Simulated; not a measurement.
Computed with an electronic-structure code, DFT PBE, scalar-relativistic, plane waves, PAW. Settings: cutoff 420 eV, Γ-centred meshes spaced at most about 0.3 Å⁻¹, and about 0.25 Å⁻¹ or finer for metals (2π included), Gaussian smearing. No spin polarisation in the final relaxations.

These are static total energies at zero pressure.

Compare these two cells of Tl2S3, each relaxed at this level.

A.

```yaml
crystal:
  lattice:
    - [5.10368, 0.00000, 0.00000]
    - [-2.55184, 4.41992, 0.00000]
    - [0.00000, 0.00000, 6.93115]
  atoms:
    - { symbol: Tl, position: [0.33333, 0.66667, 0.32206] }
    - { symbol: Tl, position: [0.66667, 0.33333, 0.67794] }
    - { symbol: S, position: [0.26680, 0.26680, 0.00000] }
    - { symbol: S, position: [0.73320, 0.00000, 0.00000] }
    - { symbol: S, position: [0.00000, 0.73320, 0.00000] }
```

B.

```yaml
crystal:
  lattice:
    - [5.45225, 0.00000, 0.00000]
    - [0.00000, 5.45225, 0.00000]
    - [0.00000, 0.00000, 4.67213]
  atoms:
    - { symbol: Tl, position: [0.00000, 0.50000, 0.00000] }
    - { symbol: Tl, position: [0.50000, 0.00000, 0.00000] }
    - { symbol: S, position: [0.00000, 0.00000, 0.29234] }
    - { symbol: S, position: [0.00000, 0.00000, 0.70766] }
    - { symbol: S, position: [0.50000, 0.50000, 0.50000] }
```

Problem. Which would you expect to be lower, and how large is the difference?

Solution. B is lower, by 24 meV/atom. A has space group P321 (No. 150), 31.3 Å³/atom and no gap on its mesh; B has space group P4/mmm (No. 123), 27.8 Å³/atom and no gap. Counting S atoms around Tl (those within 1.25 times the shortest such distance or 1.15 times the sum of covalent radii; a plus sign parts nearer from farther groups; the shortest distance is added where it is long for a bond), A has Tl 3 and B has Tl 4+4 from 3.0 Å. A holds S–S units of three or more atoms (shortest 2.36 Å); B holds S–S pairs (shortest 1.94 Å). Even the lower one lies +0.16 eV/atom against the reference forms of the elements (uncorrected), so neither is stable at this level. In A, Tl is surrounded by 3 S at 2.93 Å; S is surrounded by 2 S at 2.36 Å and 2 Tl at 2.93 Å. In B, Tl is surrounded by 4 S at 3.05 Å and 4 S at 3.59 Å; S on a site of symmetry 4mm has 1 S at 1.94 Å, 1 S at 2.73 Å, 4 Tl at 3.05 Å and 4 S at 3.98 Å; around S on a site of symmetry 4/mmm lie 8 Tl at 3.59 Å and 8 S at 3.98 Å (long contacts). Both come from invented guesses. A third cell relaxed alike, in C2/m, lies 164 meV/atom below the lower of the two.

No dispersion correction is applied, so the spacing and binding between layers, chains or molecules are poorly described (P321), and this can change margins and order among such cells. Spin–orbit coupling, which can matter for Tl, is left out. Cells relaxed within their symmetry can be saddle points.

Cost: 3 of the runs behind this (PBE cell relaxation; inputs of 5 atoms) needed 68 s to 3.9 min of wall time each, on one thread of Arm Neoverse V1. Launch command: `dft run input.yaml --threads 1 --pin off --max-ram 2560MiB --backend cpu --events-out ev --progress --plain --runs-dir out`. The hosts were shared, so the times are rough. The program was a development build.
